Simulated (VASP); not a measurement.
# SiC (Imm2) in VASP: notebook

One crystal, SiC, is run at these levels: LDA, PBE, HSE06, PBE0; tasks: band structure.

All numbers are computed with VASP 6.6.1; they aren't measurements. Logs are shortened: lines on timing, memory, paths and dates and some standing lists are left out, and cuts for length are marked.

## Step 1: The structure

It takes space group Imm2 (No. 44, orthorhombic). The conventional cell has a = 2.841 Å, b = 3.464 Å, c = 4.899 Å, α = 90.00°, β = 90.00°, γ = 90.00°. Si (site symmetry mm2) is surrounded by 4 C at 1.90 to 2.10 Å. C (site symmetry mm2) is surrounded by 4 Si at 1.90 to 2.10 Å.

Measurements of this composition are mostly on another form, of space group No. 186.

## Step 2: Band structure, LDA

Input file INCAR:

```
PREC = Accurate
ENCUT = 220
EDIFF = 1E-7
ISMEAR = 0
SIGMA = 0.02
LREAL = False
LASPH = True
NELM = 100
ALGO = Normal
ISIF = 2
LWAVE = False
LCHARG = False
```

Input file KPOINTS:

```
regular mesh
0
Gamma
  3 2 4
```

Input file POSCAR:

```
SiC                                     
1.0
    3.4640085065      0.0000000000      0.0000000000
    0.0000000000      4.8988478100      0.0000000000
    0.0000000000      0.0000000000      2.8405404964
  Si              C             
     2     2
Direct
     0.0000000000000000    0.9954944549297275    0.0000000000000000
     0.5000000000000000    0.4954944549297275    0.5000000000000000
     0.0000000000000000    0.2545055450702725    0.5000000000000000
     0.5000000000000000    0.7545055450702725    0.0000000000000000
```

Input file KPOINTS_OPT:

```
path GXSYGZURTZ,YT,UX,SR
15
line-mode
reciprocal
 0.0000000000  0.0000000000  0.0000000000  G
 0.0000000000  0.0000000000  0.5000000000  X

 0.0000000000  0.0000000000  0.5000000000  X
 0.5000000000  0.0000000000  0.5000000000  S

 0.5000000000  0.0000000000  0.5000000000  S
 0.5000000000  0.0000000000  0.0000000000  Y

 0.5000000000  0.0000000000  0.0000000000  Y
 0.0000000000  0.0000000000  0.0000000000  G

 0.0000000000  0.0000000000  0.0000000000  G
 0.0000000000  0.5000000000  0.0000000000  Z

 0.0000000000  0.5000000000  0.0000000000  Z
 0.0000000000  0.5000000000  0.5000000000  U

 0.0000000000  0.5000000000  0.5000000000  U
 0.5000000000  0.5000000000  0.5000000000  R

 0.5000000000  0.5000000000  0.5000000000  R
 0.5000000000  0.5000000000  0.0000000000  T

 0.5000000000  0.5000000000  0.0000000000  T
 0.0000000000  0.5000000000  0.0000000000  Z

 0.5000000000  0.0000000000  0.0000000000  Y
 0.5000000000  0.5000000000  0.0000000000  T

 0.0000000000  0.5000000000  0.5000000000  U
 0.0000000000  0.0000000000  0.5000000000  X

 0.5000000000  0.0000000000  0.5000000000  S
 0.5000000000  0.5000000000  0.5000000000  R
```

Potentials or basis: VASP PAW LDA potentials, release 64 (Si, C).

The run is started by

```sh
cat potpaw_LDA.64/Si/POTCAR potpaw_LDA.64/C/POTCAR > POTCAR
mpirun -np 1 vasp_std > vasp.out
```

OUTCAR:

```text
PREC = Accurate
   ENCUT = 220
   EDIFF = 1E-7
   ISMEAR = 0
   LREAL = False
   LASPH = True
   NELM = 100
   ISIF = 2

 ion  position               nearest neighbor table
   1  0.000  0.995  0.000-   3 1.90   3 1.90   4 2.10   4 2.10
   2  0.500  0.495  0.500-   4 1.90   4 1.90   3 2.10   3 2.10
   3  0.000  0.255  0.500-   1 1.90   1 1.90   2 2.10   2 2.10
   4  0.500  0.755  0.000-   2 1.90   2 1.90   1 2.10   1 2.10

  LATTYP: Found a simple orthorhombic cell.
 ALAT       =     2.8405404964
 B/A-ratio  =     1.2194892172
 C/A-ratio  =     1.7246181902

  Lattice vectors:

 A1 = (   0.0000000000,   0.0000000000,   2.8405404964)
 A2 = (   3.4640085065,   0.0000000000,   0.0000000000)
 A3 = (   0.0000000000,   4.8988478100,   0.0000000000)

Analysis of symmetry for initial positions (statically):
=====================================================================
 Subroutine PRICEL returns following result:

  LATTYP: Found a body centered orthorhombic cell.
 ALAT       =     2.8405404964
 B/A-ratio  =     1.2194892172
 C/A-ratio  =     1.7246181902

  Lattice vectors:

 A1 = (  -1.7320042532,  -2.4494239050,  -1.4202702482)
 A2 = (   1.7320042532,  -2.4494239050,   1.4202702482)
 A3 = (  -1.7320042532,   2.4494239050,   1.4202702482)

   2 primitive cells build up your supercell.

 Routine SETGRP: Setting up the symmetry group for a
 simple orthorhombic supercell.

 Subroutine GETGRP returns: Found  4 space group operations
 (whereof  4 operations were pure point group operations)
 out of a pool of  8 trial point group operations.

The static configuration has the point symmetry C_2v.

Analysis of symmetry for dynamics (positions and initial velocities):
=====================================================================
 Subroutine PRICEL returns following result:

  LATTYP: Found a body centered orthorhombic cell.
 ALAT       =     2.8405404964
 B/A-ratio  =     1.2194892172
 C/A-ratio  =     1.7246181902

  Lattice vectors:

 A1 = (  -1.7320042532,  -2.4494239050,  -1.4202702482)
 A2 = (   1.7320042532,  -2.4494239050,   1.4202702482)
 A3 = (  -1.7320042532,   2.4494239050,   1.4202702482)

   2 primitive cells build up your supercell.

 Routine SETGRP: Setting up the symmetry group for a
 simple orthorhombic supercell.

 Subroutine GETGRP returns: Found  4 space group operations
 (whereof  4 operations were pure point group operations)
 out of a pool of  8 trial point group operations.

The dynamic configuration has the point symmetry C_2v.

 Subroutine INISYM returns: Found  4 space group operations
 (whereof  4 operations are pure point group operations),
 and found     2 'primitive' translations

----------------------------------------------------------------------------------------

                                     Primitive cell

  volume of cell :      24.1015

  direct lattice vectors                    reciprocal lattice vectors
    -1.732004253 -2.449423905 -1.420270248    -0.288682894 -0.204129632  0.000000000
     1.732004253 -2.449423905  1.420270248     0.000000000 -0.204129632  0.352045676
    -1.732004253  2.449423905  1.420270248    -0.288682894  0.000000000  0.352045676

  length of vectors
     3.319139011  3.319139011  3.319139011     0.353562894  0.406946022  0.455273513

  position of ions in fractional coordinates (direct lattice)
     0.004505545  0.004505545  0.000000000
     0.745494455  0.245494455  0.500000000

  ion indices of the primitive-cell ions
   primitive index   ion index
                 1           1
                 2           4

----------------------------------------------------------------------------------------

 KPOINTS: regular mesh

Automatic generation of k-mesh.
 Grid dimensions read from file:
 generate k-points for:    3    2    4

 Generating k-lattice:

  Cartesian coordinates                     Fractional coordinates (reciprocal lattice)
     0.096227631  0.000000000  0.000000000     0.333333333  0.000000000  0.000000000
     0.000000000  0.102064816  0.000000000     0.000000000  0.500000000  0.000000000
     0.000000000  0.000000000  0.088011419     0.000000000  0.000000000  0.250000000

  Length of vectors
     0.096227631  0.102064816  0.088011419

  Shift w.r.t. Gamma in fractional coordinates (k-lattice)
     0.000000000  0.000000000  0.000000000

 Subroutine IBZKPT returns following result:
 ===========================================

 Found     12 irreducible k-points:

 Following reciprocal coordinates:
            Coordinates               Weight
  0.000000  0.000000  0.000000      1.000000
  0.333333  0.000000  0.000000      2.000000
  0.000000  0.500000  0.000000      1.000000
  0.333333  0.500000  0.000000      2.000000
  0.000000  0.000000  0.250000      2.000000
  0.333333  0.000000  0.250000      4.000000
  0.000000  0.500000  0.250000      2.000000
  0.333333  0.500000  0.250000      4.000000
  0.000000  0.000000  0.500000      1.000000
  0.333333  0.000000  0.500000      2.000000
  0.000000  0.500000  0.500000      1.000000
  0.333333  0.500000  0.500000      2.000000
   k-points           NKPTS =     12   k-points in BZ     NKDIM =     12   number of bands    NBANDS=     12
   number of dos      NEDOS =    301   number of ions     NIONS =      4
   total plane-waves  NPLWV =   6048
   dimension x,y,z NGX =    18 NGY =   24 NGZ =   14
   dimension x,y,z NGXF=    36 NGYF=   48 NGZF=   28
   ions per type =               2   2
   NGX,Y,Z   is equivalent  to a cutoff of   8.64,  8.14,  8.19 a.u.
   NGXF,Y,Z  is equivalent  to a cutoff of  17.28, 16.29, 16.39 a.u.
 SYSTEM =  unknown system
   PREC   = accura    normal or accurate (medium, high low for compatibility)
   ISTART =      0    job   : 0-new  1-cont  2-samecut
   ICHARG =      2    charge: 1-file 2-atom 10-const
   ISPIN  =      1    spin polarized calculation?
   LNONCOLLINEAR =      F non collinear calculations
   LSORBIT =      F    spin-orbit coupling
   LASPH  =      T    aspherical Exc in radial PAW
   ENCUT  =  220.0 eV  16.17 Ry    4.02 a.u.   4.19  5.92  3.44*2*pi/ulx,y,z
   NELM   =    100;   NELMIN=  2; NELMDL= -5     # of ELM steps
   EDIFF  = 0.1E-06   stopping-criterion for ELM
   LREAL  =      F    real-space projection
   EDIFFG = 0.1E-05   stopping-criterion for IOM
   NSW    =      0    number of steps for IOM
   IBRION =     -1    ionic relax: 0-MD 1-quasi-New 2-CG
   NFREE  =      0    steps in history (QN), initial steepest desc. (CG)
   ISIF   =      2    stress and relaxation
   ISYM   =      2    0-nonsym 1-usesym 2-fastsym
   POTIM  = 0.5000    time-step for ionic-motion
   TEBEG  =    0.0;   TEEND  =   0.0 temperature during run
   PSTRESS=    0.0 pullay stress
   NELECT =      16.0000    total number of electrons
   NUPDOWN=      -1.0000    fix difference up-down
   EMIN   =  10.00;   EMAX   =-10.00  energy-range for DOS
   EFERMI =   0.00;   METHOD = LEGACY
   ISMEAR =     0;   SIGMA  =   0.02  broadening in eV -4-tet -1-fermi 0-gaus
   EFERMI_NEDOS =   21; number of points for ismear=-14 and -15
   IALGO  =     38    algorithm
   IMIX   =      4    mixing-type and parameters
     AMIX     =   0.40;   BMIX     =  1.00
     AMIX_MAG =   1.60;   BMIX_MAG =  1.00
  volume/ion in A,a.u.               =      12.05        81.32
  Fermi-wavevector in a.u.,A,eV,Ry     =   1.133505  2.142014 17.481230  1.284834
  Thomas-Fermi vector in A             =   2.270208
   LORBIT       =      0    0 simple, 1 ext, 2 COOP (PROOUT), +10 PAW based schemes
   GGA     = CA    functional components
   LHFCALC =     F    Hartree Fock is set to
   AEXX    =    0.0000 exact exchange contribution
   IVDW    =     0    specifies the selected vdW correction
   LEPSILON=     F    determine dielectric tensor
   LRPA    =     F    only Hartree local field effects (RPA)
 non-spin polarized calculation
 Gauss-broadening in eV      SIGMA  =   0.02
  energy-cutoff  :      220.00
  volume of cell :       48.20
 maximum number of plane-waves:       368
 NGX is ok and might be reduce to    18
   NGX =  9   NGY = 11   NGZ =  7

 number of electron      15.9999998 magnetization

 Free energy of the ion-electron system (eV)
  ---------------------------------------------------
  ext. energy  EPLUGINS =         0.00000000
  ---------------------------------------------------
  free energy    TOTEN  =       -30.98928372 eV

  energy without entropy =      -30.98928372  energy(sigma->0) =      -30.98928372

 E-fermi :   7.7348     XC(G=0): -10.9385

 val. band max:        7.5797529559   @ k =   0.3333   0.0000   0.0000
 cond. band min:       7.9583770803   @ k =   0.0000   0.0000   0.0000
 fundamental gap:      0.3786241244
 Fermi energy:         7.7348058467

 k-point     1 :       0.0000    0.0000    0.0000
  band No.  band energies     occupation
      1      -7.9184      2.00000
      2      -4.1973      2.00000
      3      -1.6353      2.00000
      4       2.8206      2.00000
      5       5.9126      2.00000
      6       5.9593      2.00000
      7       6.1996      2.00000
      8       7.3584      2.00000
      9       7.9584      0.00000
     10       8.8073      0.00000
     11      10.7552      0.00000
     12      12.7988      0.00000

 k-point     2 :       0.3333    0.0000    0.0000
  band No.  band energies     occupation
      1      -6.9032      2.00000
      2      -4.7288      2.00000
      3      -0.7357      2.00000
      4       1.0596      2.00000
      5       2.1637      2.00000
      6       3.3088      2.00000
      7       6.5905      2.00000
      8       7.5798      2.00000
      9      11.8259      0.00000
     10      12.1119      0.00000
     11      13.0509      0.00000
     12      14.2598      0.00000

 k-point     3 :       0.0000    0.5000    0.0000
  band No.  band energies     occupation
      1      -6.6987      2.00000
      2      -6.6987      2.00000
      3       2.1178      2.00000
      4       2.1178      2.00000
      5       4.0291      2.00000
      6       4.0291      2.00000
      7       6.7486      2.00000
      8       6.7486      2.00000
      9       9.2293      0.00000
     10       9.2293      0.00000
     11      13.7722      0.00000
     12      13.7722      0.00000
[... 106 lines left out ...]
 k-point    11 :       0.0000    0.5000    0.5000
  band No.  band energies     occupation
      1      -4.1018      2.00000
      2      -4.1018      2.00000
      3      -1.0630      2.00000
      4      -1.0630      2.00000
      5       4.7003      2.00000
      6       4.7003      2.00000
      7       5.5818      2.00000
      8       5.5818      2.00000
      9       9.2779      0.00000
     10       9.2779      0.00000
     11      12.3557      0.00000
     12      12.3558      0.00000

 k-point    12 :       0.3333    0.5000    0.5000
  band No.  band energies     occupation
      1      -3.4544      2.00000
      2      -3.4544      2.00000
      3      -0.3225      2.00000
      4      -0.3225      2.00000
      5       2.7409      2.00000
      6       2.7409      2.00000
      7       3.3587      2.00000
      8       3.3587      2.00000
      9      10.4869      0.00000
     10      10.4869      0.00000
     11      12.3139      0.00000
     12      12.3139      0.00000

------------------------ aborting loop because EDIFF is reached ----------------------------------------

  FORCE on cell =-STRESS in cart. coord.  units (eV):
  Direction    XX          YY          ZZ          XY          YZ          ZX
  --------------------------------------------------------------------------------------
  -------------------------------------------------------------------------------------
  Total      -19.7030060    -19.9344647      1.3965793      0.0000000      0.0000000      0.0000000
  in kB     -654.8912522   -662.5845073     46.4196973      0.0000000      0.0000000      0.0000000
  external PRESSURE =    -423.6853541 kB  Pullay stress =       0.0000000 kB

 VOLUME and BASIS-vectors are now :
 -----------------------------------------------------------------------------
  energy-cutoff  :      220.00
  volume of cell :       48.20
      direct lattice vectors                 reciprocal lattice vectors
     3.464008506  0.000000000  0.000000000     0.288682894  0.000000000  0.000000000
     0.000000000  4.898847810  0.000000000     0.000000000  0.204129632  0.000000000
     0.000000000  0.000000000  2.840540496     0.000000000  0.000000000  0.352045676

 POSITION                                       TOTAL-FORCE (eV/Angst)
 -----------------------------------------------------------------------------------
      0.00000      4.87678      0.00000         0.000000      0.049384      0.000000
      1.73200      2.42735      1.42027         0.000000      0.049384      0.000000
      0.00000      1.24678      1.42027        -0.000000     -0.049384     -0.000000
      1.73200      3.69621      0.00000        -0.000000     -0.049384     -0.000000
 -----------------------------------------------------------------------------------
    total drift:                                0.000000      0.001047      0.000002

  FREE ENERGIE OF THE ION-ELECTRON SYSTEM (eV)
  ---------------------------------------------------
  free  energy   TOTEN  =       -30.9892837222 eV

  energy  without entropy=      -30.9892837222  energy(sigma->0) =      -30.98928372
```

Run time: 9.6 s. Hardware: 1 thread of Intel Xeon Platinum 8488C (Sapphire Rapids), shared host; peak memory 0.11 GiB.

The run converged, but a check on its numbers failed (symmetry, net force, bounds or a known fault of this set-up), so they aren't taken as properties of the crystal.

Caveat: the k mesh is coarse (spacing up to 0.64 Å⁻¹), so the values aren't converged; the cutoff lies under the usual one of these potentials, so the numbers hold a large basis-set error; the pressure on the cell as given is tens of GPa; an odd mesh through Γ misses points on the zone boundary, where band edges often lie.

## Step 3: Band structure, PBE

This run uses another cell than the first one, of 10.51 Å³/atom, 0.872 times its volume.

Input file INCAR:

```
PREC     = Accurate       # precision mode
ENCUT    = 520            # plane-wave cutoff, eV
EDIFF    = 1E-6           # SCF threshold, eV
ISMEAR   = 0              # smearing method
SIGMA    = 0.02           # smearing width, eV
LREAL    = F              # projectors in reciprocal space
LASPH    = T              # aspherical terms in the spheres
NELM     = 100            # most SCF steps
ALGO     = Normal         # electronic algorithm
ISIF     = 2              # what is computed and relaxed
LWAVE    = F              # write WAVECAR
LCHARG   = F              # write CHGCAR
GGA      = PE             # functional
KPAR     = 4
```

Input file KPOINTS:

```
Automatic mesh
0
Gamma
  8 6 8
```

Input file POSCAR:

```
SiC                                     
1.0
    3.0787381452      0.0000000000      0.0000000000
    0.0000000000      4.3539932400      0.0000000000
    0.0000000000      0.0000000000      3.1361165087
  Si              C             
     2     2
Direct
     0.0000000000000000    0.0000000000000000    0.0000000000000000
     0.5000000000000000    0.5000000000000000    0.5000000000000000
     0.0000000000000000    0.2500000000000000    0.5000000000000000
     0.5000000000000000    0.7500000000000000    1.0000000000000000
```

Input file KPOINTS_OPT:

```
path GXMGZRAZ,XR,MA
10
line-mode
reciprocal
 0.0000000000  0.0000000000  0.0000000000  G
 0.0000000000  0.0000000000 -0.5000000000  X

 0.0000000000  0.0000000000 -0.5000000000  X
-0.5000000000  0.0000000000 -0.5000000000  M

-0.5000000000  0.0000000000 -0.5000000000  M
 0.0000000000  0.0000000000  0.0000000000  G

 0.0000000000  0.0000000000  0.0000000000  G
 0.0000000000 -0.5000000000  0.0000000000  Z

 0.0000000000 -0.5000000000  0.0000000000  Z
 0.0000000000 -0.5000000000 -0.5000000000  R

 0.0000000000 -0.5000000000 -0.5000000000  R
-0.5000000000 -0.5000000000 -0.5000000000  A

-0.5000000000 -0.5000000000 -0.5000000000  A
 0.0000000000 -0.5000000000  0.0000000000  Z

 0.0000000000  0.0000000000 -0.5000000000  X
 0.0000000000 -0.5000000000 -0.5000000000  R

-0.5000000000  0.0000000000 -0.5000000000  M
-0.5000000000 -0.5000000000 -0.5000000000  A
```

Potentials or basis: VASP PAW PBE potentials, release 64 (Si, C).

The run is started by

```sh
cat potpaw_PBE.64/Si/POTCAR potpaw_PBE.64/C/POTCAR > POTCAR
mpirun -np 4 vasp_std > vasp.out
```

Wall time 6.3 s (4 MPI ranks of Intel Xeon 6975P-C (Granite Rapids), shared host); peak memory 0.19 GiB.

The run converged. Its results:

```yaml
Free_energy: -30.1076 eV
Pressure: -0.1 GPa
Largest_force: 0.139 eV/Å
Band_gap_on_the_k_mesh: 1.27 eV
Band_gap_along_the_path: 1.27 eV
```

Forces in eV/Å, atoms in the order of the input:
```
Si   0.000  0.139  0.000
Si   0.000  0.139  0.000
C    0.000 -0.139  0.000
C    0.000 -0.139  0.000
```

Stress tensor (GPa, compression positive):
```
 3.93  0.00  0.00
 0.00  1.35  0.00
 0.00  0.00 -5.71
```

Levels at the corners of the path, in eV from the valence-band top:
```csv
point,band 6,band 7,band 8,band 9,band 10,band 11
Γ,-0.11,-0.01,0.00,1.27,4.14,5.94
X,-4.31,-1.21,-1.21,5.47,5.47,8.79
X,-4.31,-1.21,-1.21,5.47,5.47,8.79
M,-3.17,-3.15,-3.15,1.36,1.36,4.28
M,-3.17,-3.15,-3.15,1.36,1.36,4.28
Γ,-0.11,-0.01,0.00,1.27,4.14,5.94
Γ,-0.11,-0.01,0.00,1.27,4.14,5.94
Z,-2.11,-1.88,-1.88,3.95,3.95,6.20
Z,-2.11,-1.88,-1.88,3.95,3.95,6.20
R,-1.08,-0.99,-0.99,5.39,5.39,7.17
R,-1.08,-0.99,-0.99,5.39,5.39,7.17
A,-4.96,-4.66,-4.66,5.23,5.23,9.32
A,-4.96,-4.66,-4.66,5.23,5.23,9.32
Z,-2.11,-1.88,-1.88,3.95,3.95,6.20
X,-4.31,-1.21,-1.21,5.47,5.47,8.79
R,-1.08,-0.99,-0.99,5.39,5.39,7.17
M,-3.17,-3.15,-3.15,1.36,1.36,4.28
A,-4.96,-4.66,-4.66,5.23,5.23,9.32
```

As with any semilocal functional, this PBE gap is likely too small.

(Continued in part 2 of 2.)
